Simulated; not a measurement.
Method: DFT PBE, scalar-relativistic, plane waves, PAW. The final run on the 6-atom cell used 420 eV, a Γ-centred 8×8×4 mesh, 0.10 eV smearing and no spin polarisation.

Energies over the elements count from the elements' standard structures at the same level, with no fitted energy shifts. The references include crystalline Hg.

**Question.** Propose a candidate for a tetragonal metal made of Hg and Rb, with a formation energy near −0.21 eV/atom and about 40 Å³ per atom, in a cell of 6 atoms. Its symmetry should be P4/nmm (No. 129).

**Answer.** RbHg₂, space group P4/nmm (No. 129). Rb is surrounded by 9 Hg at 3.59–3.92 Å and 4 Rb at 4.45 Å; Hg on a site of symmetry -4m2 is surrounded by 4 Hg at 3.14 Å and 4 Rb at 3.78 Å; around Hg on a site of symmetry 4mm lie 4 Hg at 3.38 Å, 1 Rb at 3.59 Å, 4 Rb at 3.92 Å and 4 Hg at 4.45 Å.

```cif
data_structure
_symmetry_space_group_name_H-M 'P4/nmm:1'
_symmetry_Int_Tables_number 129
_cell_length_a 4.4466
_cell_length_b 4.4466
_cell_length_c 12.0446
_cell_angle_alpha 90.000
_cell_angle_beta 90.000
_cell_angle_gamma 90.000
_cell_volume 238.14
loop_
_atom_site_label
_atom_site_type_symbol
_atom_site_symmetry_multiplicity
_atom_site_Wyckoff_symbol
_atom_site_fract_x
_atom_site_fract_y
_atom_site_fract_z
_atom_site_occupancy
Rb1 Rb 2 c 0.00000 0.50000 0.74638 1
Hg1 Hg 2 a 0.00000 0.00000 0.00000 1
Hg2 Hg 2 c 0.00000 0.50000 0.44848 1
```

| Item | Value |
| --- | --- |
| Volume per atom | 39.69 Å³ |
| Density | 6.79 g/cm³ |
| Formation energy | −0.21 eV/atom |
| Gap on the 8×8×4 mesh of the 6-atom cell | 0 eV (a metal) |

It was reached by relaxing an invented guess, and it needn't be the stable form of this composition. Other answers may fit too; this one was computed.

These runs have no spin–orbit coupling, which can matter for Hg. Symmetry constrained the relaxation, so the result can be a saddle point. Another cell of RbHg2 relaxed alike, in P6/mmm, lies 56 meV/atom lower, so this cell isn't the stable form at this level.

Wall time of the runs, where recorded: PBE single point (6 atoms), 6.8 s; PBE cell relaxation (3 runs, 3 to 6 atoms), 46 s to 12 min each. They ran on one thread of Arm Neoverse V1. Launch command: `dft run input.yaml --threads 1 --pin off --max-ram 2560MiB --backend cpu --events-out ev --progress --plain --runs-dir out`. The times give a sense of scale, and aren't a controlled comparison. The hosts were shared with other jobs. The program was a development build.
